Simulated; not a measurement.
Computed with DFT PBE, scalar-relativistic, plane waves, PAW. Settings: cutoff 420 eV, Γ-centred meshes spaced at most about 0.3 Å⁻¹ (2π included), Gaussian smearing. No spin polarisation.

Each guess is relaxed in cell and atoms at zero pressure, on a coarse mesh first where it starts far from rest and then on a converged one. The steps can't lower the symmetry of the start, but it can rise. Energies are static (0 K, no zero-point motion).

Two unrelaxed guesses for Sn₄SeS₃:

A.

Space group R-3m:H (No. 166). a = 4.212 Å, b = 4.212 Å, c = 41.270 Å, α = 90.00°, β = 90.00°, γ = 120.00°
| atom | site | symmetry | x | y | z |
| --- | --- | --- | --- | --- | --- |
| Sn | 6c | 3m | 0.3333 | 0.6667 | 0.2917 |
| Sn | 6c | 3m | 0.6667 | 0.3333 | 0.2083 |
| Se | 3a | -3m | 0.0000 | 0.0000 | 0.0000 |
| S | 6c | 3m | 0.0000 | 0.0000 | 0.2500 |
| S | 3b | -3m | 0.3333 | 0.6667 | 0.1667 |

B.

Space group P4/mmm (No. 123). a = 4.212 Å, b = 4.212 Å, c = 11.914 Å, α = 90.00°, β = 90.00°, γ = 90.00°
```
atom  site  symmetry       x       y       z
  Sn    1a     4/mmm  0.0000  0.0000  0.0000
  Sn    2h       4mm  0.5000  0.5000  0.2500
  Sn    1b     4/mmm  0.0000  0.0000  0.5000
  Se    1c     4/mmm  0.5000  0.5000  0.0000
   S    2g       4mm  0.0000  0.0000  0.2500
   S    1d     4/mmm  0.5000  0.5000  0.5000
```

**Question.** Which guess leads to the lower structure, and by how much?

**Answer.** A ends lower, by 4 meV/atom. A: R-3m at 26.4 Å³/atom → R-3m at 25.7 Å³/atom; B: P4/mmm at 26.4 Å³/atom → P4/mmm at 25.7 Å³/atom. Counting S or Se atoms around Sn (for each partner element, those within 1.25 times its shortest distance or 1.15 times the sum of covalent radii, where it is the nearest in units of that sum or under 1.3; the shortest distance is added where it exceeds 1.18 times the sum of covalent radii; a slash parts the counts of unlike sites), the end of A and the end of B both have Sn 6/6 from 2.9 Å. End of A. Conventional cell: a = 4.175 Å, c = 40.879 Å. Around Sn on its first site lie 3 S at 2.93 Å and 3 Se at 3.01 Å; around Se lie 6 Sn at 3.01 Å; S on a site of symmetry 3m has 6 Sn at 2.93 Å; 2 more sites not described. End of B. Conventional cell: a = 4.176 Å, c = 11.807 Å. Sn on a site of symmetry 4/mmm has 6 S at 2.93–2.95 Å; Se is surrounded by 6 Sn at 2.95–3.01 Å; S on a site of symmetry 4mm is surrounded by 6 Sn at 2.93–2.97 Å; 3 more sites not described.

Cells without such a test can be saddle points. Shaken at random and relaxed again, the end of B falls into a cell with space group Cm (No. 8), 28 meV/atom lower, so it is a saddle point or a shallow minimum. Neither end is the lowest form computed: that has space group Pm (No. 6) and lies 34 meV/atom below the better end. Some types were kept out of the candidates beforehand, so the set may lack a known form.
